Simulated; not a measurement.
**Charge transition levels of Ge started on a Ga site in zincblende GaP**

Supercell of 64 atoms (a = 10.877 Å, b = 10.877 Å, c = 10.877 Å, α = 90.00°, β = 90.00°, γ = 90.00°), the single k point (¼, ¼, ¼) without its symmetry partners, the program with PAW and plane waves, without spin–orbit coupling. Each charge state was relaxed with PBEsol; other functionals are single points on PBEsol atoms; where several starts ran, each row takes the lowest. The valence top and gap of the host come from its small cell on a dense mesh, with the band extrema sought between the mesh points, lined up by the mean potential. Energies hold the monopole and alignment terms (assumed dielectric constant 11.1) and put the Fermi level at the host's valence top.

PBEsol (host gap 1.45 eV):

```tsv
charge	energy less that of q = +1 (eV)	moment (μB)	nearest atoms to the placed atom or the middle of the vacant sites (Å)
+1	0.000	0 (no spin)	P 2.35, P 2.35, P 2.35, P 2.36
0*	1.241	1.0	P 2.39, P 2.39, P 2.39, P 2.40
−1*	2.736	0 (no spin)	P 2.43, P 2.43, P 2.43, P 2.49
```

Question: Where do the PBEsol transition levels lie? A level (q/q′) is [E(q′) − E(q)]/(q − q′).

Answer: Among the charges computed, from the valence top: (+1/0) at 1.24 eV (with a starred state); (0/−1) at 1.50 eV (with a starred state), above the gap.

Question: With a host gap of 2.24 eV, estimate where HSE06 puts the levels of the charges +1, −1.

Answer: Among the charges computed, from the valence top: (+1/−1) at 2.05 eV, across charges that are missing here (it is a level only if those are never the lowest).

HSE06 (host gap 2.24 eV):

```
charge  energy less that of q = +1 (eV)  moment (μB)  nearest atoms to the placed atom or the middle of the vacant sites (Å)
    +1                            0.000  0 (no spin)                                          P 2.35, P 2.35, P 2.35, P 2.36
    −1                            4.107  0 (no spin)                                          P 2.43, P 2.43, P 2.43, P 2.49
```

* the charge sits partly or wholly in a band of the host, so this cell can't place a level with this state, and a match or miss with it says little.

A level within a few tenths of an eV of an edge may be shallow, or near the edge only because that functional's gap is too small. A cell of this size at one k point can't place a shallow carrier.

By PBEsol the host's top filled band at this k point lies 0.23 eV below the valence top and its lowest empty band 0.27 eV above the conduction edge. A charge in those bands shifts the levels by as much, and the point-charge term doesn't apply to it.

A level outside the gap means that one of its two charge states isn't stable for a Fermi level in the gap, in this cell.

With four P neighbours at nearly equal distances, the positive charge state is what substitution of a group-14 atom for a group-13 one should give. Ge has one valence electron more than Ga, and once this is lost the remaining electrons fill the bonds to P. The two atoms have similar covalent radii, so the site needs little strain to accommodate Ge.

The extra electron belongs to states of Ge s–P antibonding character mixed with the conduction band. Levels in the upper part of the gap agree with the known donor behaviour of Ge on this site, but they don't settle its binding energy or how localised the electron is. The longer Ge–P distances in the other charge states would suit antibonding occupation, though they can't establish it here. The HSE06 value is the mean of the two single-electron levels, so with ordinary ordering the donor level itself would lie lower. Ge can also replace P, where it would act as an acceptor, so the net doping remains open.

Timing: 15 of the runs behind this (inputs of 2 to 64 atoms) took 1 s to 16 min of wall time each (median 10 s), on 2 to 8 threads of Arm Neoverse V2 (where recorded), plus one NVIDIA GB200 or GB300 GPU for 9 of the runs. Of these: PBEsol relaxation (2 runs, 64 atoms), 3.6 to 4.7 s each on one NVIDIA GB200 GPU, with 8 threads; PBEsol single point (5 runs, 2 to 64 atoms), 1 to 8.4 s each on 2 to 8 threads, plus one NVIDIA GB300 GPU for 2 of the runs; HSE06 single point (7 runs, 2 to 64 atoms), 22 s to 16 min each on 2 to 8 threads, plus one NVIDIA GB200 or GB300 GPU for 4 of the runs. Launch command of the longest: `dft run in.yaml --threads 8 --pin off --max-ram 118750MiB --runs-dir r --events-out ev --progress --plain --backend cuda --devices 0,`. This isn't a like-for-like benchmark. Some machines were shared, so the times are rough. The program was a development build.
